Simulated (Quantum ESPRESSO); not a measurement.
# InP, zinc blende or diamond type, strained in the (001) plane, stepped through biaxial strain in the plane, part 2 of 6

What law, if any, do the results for InP, zinc blende or diamond type, strained in the (001) plane follow against biaxial strain in the plane?

Quantum ESPRESSO 7.5; plane-wave DFT, PBE, GBRV ultrasoft pseudopotentials.

So far. Step 2 (Relaxing cell and ions of the reference):  The last row is no step: it is a fresh SCF in the final cell with a new plane-wave basis, +0 meV from the row before.

**3. Variable-cell relaxation, -4 %**

What the set-up leaves free in this member is relaxed.

The input, m0.relax.in:

```
&control
  prefix = 'm0.relax'
  outdir = './out'
  pseudo_dir = './pseudo'
  nstep = 40
  forc_conv_thr = 0.001
  calculation = 'vc-relax'
/
&system
  ibrav = 0
  nat = 4
  ntyp = 2
  ecutwfc = 50
  ecutrho = 250
  occupations = 'fixed'
/
&electrons
  conv_thr = 1e-10
  mixing_beta = 0.6
  electron_maxstep = 120
/
&ions
/
&cell
  cell_dofree = 'z'
  press_conv_thr = 0.3
/
ATOMIC_SPECIES
  In  114.8180  in_pbe_v1.4.uspp.F.UPF
  P   30.9738  p_pbe_v1.5.uspp.F.UPF
CELL_PARAMETERS angstrom
  4.04488449696000 0.00000000000000 0.00000000000000
  0.00000000000000 4.04488449696000 0.00000000000000
  0.00000000000000 0.00000000000000 5.94780628000000
ATOMIC_POSITIONS crystal
  In  0.000000000000 0.000000000000 0.000000000000
  P   0.500000000000 0.000000000000 0.249999916100
  In  0.500000000000 0.500000000000 0.500000000000
  P   0.000000000000 0.500000000000 0.750000083900
K_POINTS automatic
  6 6 6 0 0 0
```

The run is started by

```bash
OMP_NUM_THREADS=1 mpirun -n 4 pw.x -nk 4 -in m0.relax.in > m0.relax.out
```

The program printed:

```text
[banner, memory and clock lines left out]
Program PWSCF v.7.5 starts
[citation notice left out]

[...]
Message from routine setup:
[...]
bravais-lattice index     =            0
     lattice parameter (alat)  =       7.6437  a.u.
     unit-cell volume          =     656.6980 (a.u.)^3
     number of atoms/cell      =            4
     number of atomic types    =            2
     number of electrons       =        36.00
     number of Kohn-Sham states=           18
     kinetic-energy cutoff     =      50.0000  Ry
     charge density cutoff     =     250.0000  Ry
     scf convergence threshold =      1.0E-10
     mixing beta               =       0.6000
     number of iterations used =            8  plain     mixing
     energy convergence thresh.=      1.0E-04
     force convergence thresh. =      1.0E-03
     press convergence thresh. =      3.0E-01
     Exchange-correlation=  SLA  PW   PBX  PBC
                           (   1   4   3   4   0   0   0)
     nstep                     =           40

[...]
PseudoPot. # 1 for In read from file:
     ./pseudo/in_pbe_v1.4.uspp.F.UPF
     Pseudo is Ultrasoft + core correction, Zval = 13.0
     Generated by new atomic code, or converted to UPF format
     Using radial grid of  889 points,  6 beta functions with:
                l(1) =   0
                l(2) =   0
                l(3) =   1
                l(4) =   1
                l(5) =   2
                l(6) =   2
     Q(r) pseudized with  6 coefficients,  rinner =    1.400   1.400   1.400
                                                       1.400   1.400

     PseudoPot. # 2 for P  read from file:
     ./pseudo/p_pbe_v1.5.uspp.F.UPF
     Pseudo is Ultrasoft + core correction, Zval =  5.0
     Generated by new atomic code, or converted to UPF format
     Using radial grid of  903 points,  6 beta functions with:
                l(1) =   0
                l(2) =   0
                l(3) =   1
                l(4) =   1
                l(5) =   2
                l(6) =   2
     Q(r) pseudized with  8 coefficients,  rinner =    1.300   1.300   1.300
                                                       1.300   1.300

     atomic species   valence    mass     pseudopotential
     In               13.00   114.81800     In( 1.00)
     P                 5.00    30.97380     P ( 1.00)

      8 Sym. Ops. (no inversion) found

[...]
number of k points=    40
[...]
Dense  grid:    43817 G-vectors     FFT dimensions: (  40,  40,  60)

     Smooth grid:    31327 G-vectors     FFT dimensions: (  36,  36,  54)

     Initial potential from superposition of free atoms

     starting charge      32.9997, renormalised to      36.0000
     Starting wfcs are   26 randomized atomic wfcs

     per-process dynamical memory:    65.5 Mb

     Self-consistent Calculation

     iteration #  1     ecut=    50.00 Ry     beta= 0.60
     Davidson diagonalization with overlap
     ethr =  1.00E-02,  avg # of iterations =  2.0

     total energy              =    -295.94987601 Ry
     estimated scf accuracy    <       4.91319680 Ry

     iteration #  2     ecut=    50.00 Ry     beta= 0.60
[...]
total energy              =    -297.86612984 Ry
     estimated scf accuracy    <       1.12953376 Ry

     iteration #  3     ecut=    50.00 Ry     beta= 0.60
[...]
total energy              =    -298.04130834 Ry
     estimated scf accuracy    <       0.02550644 Ry

     iteration #  4     ecut=    50.00 Ry     beta= 0.60
[...]
total energy              =    -298.05155307 Ry
     estimated scf accuracy    <       0.00309906 Ry

     iteration #  5     ecut=    50.00 Ry     beta= 0.60
[...]
total energy              =    -298.05257362 Ry
     estimated scf accuracy    <       0.00045654 Ry

     iteration #  6     ecut=    50.00 Ry     beta= 0.60
[...]
total energy              =    -298.05264048 Ry
     estimated scf accuracy    <       0.00002120 Ry

[...]
iteration # 10     ecut=    50.00 Ry     beta= 0.60
[...]
total energy              =    -298.05266149 Ry
     estimated scf accuracy    <          3.8E-09 Ry

     iteration # 11     ecut=    50.00 Ry     beta= 0.60
[...]
total energy              =    -298.05266146 Ry
     estimated scf accuracy    <       0.00000012 Ry

     iteration # 12     ecut=    50.00 Ry     beta= 0.60
[...]
total energy              =    -298.05266148 Ry
     estimated scf accuracy    <          4.9E-09 Ry

     iteration # 13     ecut=    50.00 Ry     beta= 0.60
[...]
End of self-consistent calculation

          k = 0.0000 0.0000 0.0000 (  3921 PWs)   bands (ev):

    -7.0419  -6.8484  -6.8311  -6.8311  -6.7194  -6.7190  -6.7190  -6.6696
    -6.6692  -6.6357  -4.3343  -1.8955   1.3547   5.1396   5.1396   7.2942
     7.4979   7.4979

          k = 0.0000 0.0000 0.1133 (  3949 PWs)   bands (ev):

    -7.0313  -6.8651  -6.8239  -6.8239  -6.7269  -6.7269  -6.7154  -6.6714
    -6.6673  -6.6380  -4.2268  -2.1977   1.7774   5.2482   5.2482   6.4123
     7.2350   7.2350

[...]
highest occupied level (ev):     7.4979

!    total energy              =    -298.05266148 Ry
     estimated scf accuracy    <          5.2E-11 Ry

     The total energy is the sum of the following terms:
     one-electron contribution =    -108.07111828 Ry
     hartree contribution      =      79.10802993 Ry
     xc contribution           =     -87.58238185 Ry
     ewald contribution        =    -181.50719128 Ry

     convergence has been achieved in  13 iterations

     Forces acting on atoms (cartesian axes, Ry/au):

     atom    1 type  1   force =     0.00000000    0.00000000    0.00000000
     atom    2 type  2   force =     0.00000000    0.00000000    0.00000046
     atom    3 type  1   force =     0.00000000    0.00000000    0.00000000
     atom    4 type  2   force =     0.00000000    0.00000000   -0.00000046

     Total force =     0.000001     Total SCF correction =     0.000001
     SCF correction compared to forces is large: reduce conv_thr to get better values

     Computing stress (Cartesian axis) and pressure

          total   stress  (Ry/bohr**3)                   (kbar)     P=       58.55
   0.00043722   0.00000000   0.00000000           64.32        0.00        0.00
   0.00000000   0.00043722   0.00000000            0.00       64.32        0.00
   0.00000000   0.00000000   0.00031961            0.00        0.00       47.02

     BFGS Geometry Optimization
     Energy error            =      1.7E-03 Ry
     Gradient error          =      4.6E-07 Ry/Bohr
     Cell gradient error     =      4.7E+01 kbar

     number of scf cycles    =   1
     number of bfgs steps    =   0

     enthalpy           new  =    -298.0526614778 Ry

     new trust radius        =       0.0409519789 bohr
     new conv_thr            =            1.0E-10 Ry

     new unit-cell volume =    661.94516 a.u.^3 (    98.09015 Ang^3 )
     density =      4.93613 g/cm^3

CELL_PARAMETERS (angstrom)
   4.044884497   0.000000000   0.000000000
   0.000000000   4.044884497   0.000000000
   0.000000000   0.000000000   5.995330925

ATOMIC_POSITIONS (crystal)
In               0.0000000000        0.0000000000        0.0000000000
P                0.5000000000        0.0000000000        0.2499999573
In               0.5000000000        0.5000000000        0.5000000000
P                0.0000000000        0.5000000000        0.7500000427

[...]
NEW-OLD atomic charge density approx. for the potential
     New effective cutoffs (rho, wfc):  249.64   49.98

     per-process dynamical memory:    93.6 Mb

[...]
!    total energy              =    -298.05416350 Ry
[...]
Total force =     0.000000     Total SCF correction =     0.000000
[...]
number of bfgs steps    =   1
[...]
new trust radius        =       0.0611840159 bohr
[...]
!    total energy              =    -298.05576779 Ry
[...]
Total force =     0.000000     Total SCF correction =     0.000000
[...]
number of bfgs steps    =   2
[...]
new trust radius        =       0.0912352145 bohr
[...]
!    total energy              =    -298.05674676 Ry
[...]
Total force =     0.000000     Total SCF correction =     0.000000
[...]
number of bfgs steps    =   3
[...]
new trust radius        =       0.0074576341 bohr
[...]
!    total energy              =    -298.05675262 Ry
[...]
Total force =     0.000000     Total SCF correction =     0.000000
[...]
Self-consistent Calculation

     iteration #  1     ecut=    50.00 Ry     beta= 0.60
     Davidson diagonalization with overlap
     ethr =  1.00E-06,  avg # of iterations = 10.4

     total energy              =    -295.63019221 Ry
     estimated scf accuracy    <       5.33885175 Ry

[...]
iteration # 16     ecut=    50.00 Ry     beta= 0.60
[...]
End of self-consistent calculation

          k = 0.0000 0.0000 0.0000 (  4075 PWs)   bands (ev):

    -7.4354  -7.2794  -7.2443  -7.2443  -7.1522  -7.1522  -7.1428  -7.1137
    -7.1095  -7.0888  -4.5509  -2.3757   0.8846   4.9279   4.9279   6.6499
     7.0667   7.0667

          k = 0.0000 0.0000 0.1090 (  4074 PWs)   bands (ev):

    -7.4267  -7.2925  -7.2383  -7.2383  -7.1586  -7.1586  -7.1399  -7.1120
    -7.1105  -7.0904  -4.4548  -2.6384   1.2697   5.0267   5.0267   5.7560
     6.8311   6.8311

[...]
highest occupied level (ev):     7.0667

!    total energy              =    -298.05702260 Ry
     estimated scf accuracy    <          7.2E-13 Ry

     The total energy is the sum of the following terms:
     one-electron contribution =    -111.56704543 Ry
     hartree contribution      =      80.26659653 Ry
     xc contribution           =     -87.49399707 Ry
     ewald contribution        =    -179.26257662 Ry

     convergence has been achieved in  16 iterations

     Forces acting on atoms (cartesian axes, Ry/au):

     atom    1 type  1   force =     0.00000000    0.00000000    0.00000000
     atom    2 type  2   force =     0.00000000    0.00000000   -0.00000003
     atom    3 type  1   force =     0.00000000    0.00000000    0.00000000
     atom    4 type  2   force =     0.00000000    0.00000000    0.00000003

     Total force =     0.000000     Total SCF correction =     0.000000
     SCF correction compared to forces is large: reduce conv_thr to get better values

     Computing stress (Cartesian axis) and pressure

          total   stress  (Ry/bohr**3)                   (kbar)     P=       26.91
   0.00026785   0.00000000   0.00000000           39.40        0.00        0.00
   0.00000000   0.00026785   0.00000000            0.00       39.40        0.00
   0.00000000   0.00000000   0.00001312            0.00        0.00        1.93

[...]
```

Elapsed: 94 s, on 4 MPI ranks of Arm Neoverse V2, shared host; peak memory 0.47 GiB.

The steps of the relaxation:

```csv
step,energy less that of the first step (eV),largest force (eV/Å),volume (Å³)
1,0.0000,0.0000,97.31
2,-0.0204,0.0000,98.09
3,-0.0423,0.0000,99.26
4,-0.0556,0.0000,101.01
5,-0.0557,0.0000,101.15
6,-0.0593,0.0000,101.15
```

```csv
"conventional cell, symmetrised",before,after,change
a (Å),4.045,4.045,+0.0 %
b (Å),4.045,4.045,+0.0 %
c (Å),5.948,6.182,+3.9 %
volume (Å³/atom),24.33,25.29,+3.9 %
```

Final coordinates:

```cif
data_structure
_symmetry_space_group_name_H-M 'P 1'
_symmetry_Int_Tables_number 1
_cell_length_a 4.0449
_cell_length_b 4.0449
_cell_length_c 6.1824
_cell_angle_alpha 90.000
_cell_angle_beta 90.000
_cell_angle_gamma 90.000
_cell_volume 101.15
loop_
_atom_site_label
_atom_site_type_symbol
_atom_site_fract_x
_atom_site_fract_y
_atom_site_fract_z
_atom_site_occupancy
In1 In 0.00000 0.00000 0.00000 1
P2 P 0.50000 0.00000 0.25000 1
In3 In 0.50000 0.50000 0.50000 1
P4 P 0.00000 0.50000 0.75000 1
```

 The last row is no step: it is a fresh SCF in the final cell with a new plane-wave basis, -4 meV from the row before.

Numbers from this step:

```
free energy                    : -4055.2724 eV
valence top, on the run's zero : 7.067 eV
```

**4. Ground state, -4 %**

The self-consistent run of this member.

The input, m0.scf.in:

```
&control
  prefix = 'm0.scf'
  outdir = './out'
  pseudo_dir = './pseudo'
  calculation = 'scf'
  tprnfor = .true.
/
&system
  ibrav = 0
  nat = 4
  ntyp = 2
  ecutwfc = 40
  ecutrho = 200
  occupations = 'fixed'
  nbnd = 22
/
&electrons
  conv_thr = 1e-09
  mixing_beta = 0.6
  electron_maxstep = 120
/
ATOMIC_SPECIES
  In  114.8180  in_pbe_v1.4.uspp.F.UPF
  P   30.9738  p_pbe_v1.5.uspp.F.UPF
CELL_PARAMETERS angstrom
  4.04488449700000 0.00000000000000 0.00000000000000
  0.00000000000000 4.04488449700000 0.00000000000000
  0.00000000000000 0.00000000000000 6.18236561100000
ATOMIC_POSITIONS crystal
  In  0.000000000000 0.000000000000 0.000000000000
  P   0.500000000000 0.000000000000 0.250000007100
  In  0.500000000000 0.500000000000 0.500000000000
  P   0.000000000000 0.500000000000 0.749999992900
K_POINTS automatic
  6 6 6 0 0 0
```

The run is started by

```bash
OMP_NUM_THREADS=1 mpirun -n 4 pw.x -nk 4 -in m0.scf.in > m0.scf.out
```

The program printed:

```text
[banner, memory and clock lines left out]
Program PWSCF v.7.5 starts
[citation notice left out]

[...]
Message from routine setup:
[...]
bravais-lattice index     =            0
     lattice parameter (alat)  =       7.6437  a.u.
     unit-cell volume          =     682.5957 (a.u.)^3
     number of atoms/cell      =            4
     number of atomic types    =            2
     number of electrons       =        36.00
     number of Kohn-Sham states=           22
     kinetic-energy cutoff     =      40.0000  Ry
     charge density cutoff     =     200.0000  Ry
     scf convergence threshold =      1.0E-09
     mixing beta               =       0.6000
     number of iterations used =            8  plain     mixing
     Exchange-correlation=  SLA  PW   PBX  PBC
                           (   1   4   3   4   0   0   0)

[...]
PseudoPot. # 1 for In read from file:
     ./pseudo/in_pbe_v1.4.uspp.F.UPF
     Pseudo is Ultrasoft + core correction, Zval = 13.0
     Generated by new atomic code, or converted to UPF format
     Using radial grid of  889 points,  6 beta functions with:
                l(1) =   0
                l(2) =   0
                l(3) =   1
                l(4) =   1
                l(5) =   2
                l(6) =   2
     Q(r) pseudized with  6 coefficients,  rinner =    1.400   1.400   1.400
                                                       1.400   1.400

     PseudoPot. # 2 for P  read from file:
     ./pseudo/p_pbe_v1.5.uspp.F.UPF
     Pseudo is Ultrasoft + core correction, Zval =  5.0
     Generated by new atomic code, or converted to UPF format
     Using radial grid of  903 points,  6 beta functions with:
                l(1) =   0
                l(2) =   0
                l(3) =   1
                l(4) =   1
                l(5) =   2
                l(6) =   2
     Q(r) pseudized with  8 coefficients,  rinner =    1.300   1.300   1.300
                                                       1.300   1.300

     atomic species   valence    mass     pseudopotential
     In               13.00   114.81800     In( 1.00)
     P                 5.00    30.97380     P ( 1.00)

      8 Sym. Ops. (no inversion) found

[...]
number of k points=    40
[...]
Dense  grid:    32641 G-vectors     FFT dimensions: (  36,  36,  54)

     Smooth grid:    23411 G-vectors     FFT dimensions: (  32,  32,  48)

     Initial potential from superposition of free atoms

     starting charge      32.9997, renormalised to      36.0000
     Starting wfcs are   26 randomized atomic wfcs

     per-process dynamical memory:    48.3 Mb

     Self-consistent Calculation

     iteration #  1     ecut=    40.00 Ry     beta= 0.60
     Davidson diagonalization with overlap
     ethr =  1.00E-02,  avg # of iterations =  3.1

     total energy              =    -295.87054095 Ry
     estimated scf accuracy    <       5.01177258 Ry

     iteration #  2     ecut=    40.00 Ry     beta= 0.60
[...]
total energy              =    -297.81017802 Ry
     estimated scf accuracy    <       1.33518063 Ry

     iteration #  3     ecut=    40.00 Ry     beta= 0.60
[...]
total energy              =    -298.04467210 Ry
     estimated scf accuracy    <       0.01858289 Ry

     iteration #  4     ecut=    40.00 Ry     beta= 0.60
[...]
total energy              =    -298.04938862 Ry
     estimated scf accuracy    <       0.00076383 Ry

     iteration #  5     ecut=    40.00 Ry     beta= 0.60
[...]
total energy              =    -298.04949945 Ry
     estimated scf accuracy    <       0.00003126 Ry

     iteration #  6     ecut=    40.00 Ry     beta= 0.60
[...]
total energy              =    -298.04952257 Ry
     estimated scf accuracy    <       0.00000089 Ry

     iteration #  7     ecut=    40.00 Ry     beta= 0.60
[...]
total energy              =    -298.04952344 Ry
     estimated scf accuracy    <       0.00000020 Ry

     iteration #  8     ecut=    40.00 Ry     beta= 0.60
[...]
total energy              =    -298.04952342 Ry
     estimated scf accuracy    <       0.00000015 Ry

     iteration #  9     ecut=    40.00 Ry     beta= 0.60
[...]
total energy              =    -298.04952346 Ry
     estimated scf accuracy    <          3.2E-09 Ry

     iteration # 10     ecut=    40.00 Ry     beta= 0.60
[...]
End of self-consistent calculation

          k = 0.0000 0.0000 0.0000 (  2879 PWs)   bands (ev):

    -7.4344  -7.2788  -7.2429  -7.2429  -7.1511  -7.1511  -7.1415  -7.1126
    -7.1084  -7.0876  -4.5506  -2.3750   0.8846   4.9286   4.9286   6.6508
     7.0676   7.0676   7.5602   9.0169   9.6696  11.0027

          k = 0.0000 0.0000 0.1090 (  2899 PWs)   bands (ev):

    -7.4257  -7.2920  -7.2372  -7.2372  -7.1576  -7.1576  -7.1390  -7.1108
    -7.1094  -7.0893  -4.4545  -2.6378   1.2698   5.0274   5.0274   5.7565
     6.8319   6.8319   8.4193   9.0935   9.7707  10.8527

[...]
highest occupied, lowest unoccupied level (ev):     7.0676    7.5602

!    total energy              =    -298.04952346 Ry
     estimated scf accuracy    <          3.2E-10 Ry

     The total energy is the sum of the following terms:
     one-electron contribution =    -111.55533260 Ry
     hartree contribution      =      80.26032597 Ry
     xc contribution           =     -87.49194019 Ry
     ewald contribution        =    -179.26257664 Ry

     convergence has been achieved in  10 iterations

     Forces acting on atoms (cartesian axes, Ry/au):

     atom    1 type  1   force =     0.00000000    0.00000000    0.00000000
     atom    2 type  2   force =     0.00000000    0.00000000   -0.00000007
     atom    3 type  1   force =     0.00000000    0.00000000    0.00000000
     atom    4 type  2   force =     0.00000000    0.00000000    0.00000007

     Total force =     0.000000     Total SCF correction =     0.000002
     SCF correction compared to forces is large: reduce conv_thr to get better values

[...]
```

Elapsed: 11 s, on 4 MPI ranks; peak memory 0.37 GiB.

Read from the output:

* free energy: -4055.1704 eV
* valence top, on the run's zero: 7.068 eV
* conduction bottom, on the run's zero: 7.560 eV
* gap by band count: 0.4926 eV

(Part 2 of 6 ends here.)

[Logs are printed without paths, hosts, clocks, repeated set-up lines and the standing remarks that a program may print on its own settings, such as how far it seeks lower states.]

[Hosts, paths, dates, database ids (printed as entryN), source tags and the programs' standing remarks are cut or masked in the printed files.]

[Maps of the electrostatic potential energy from the unnamed code leave out the sawtooth potential of an applied field or a dipole correction, so their vacuum need not be flat; planar profiles and work functions include it.]
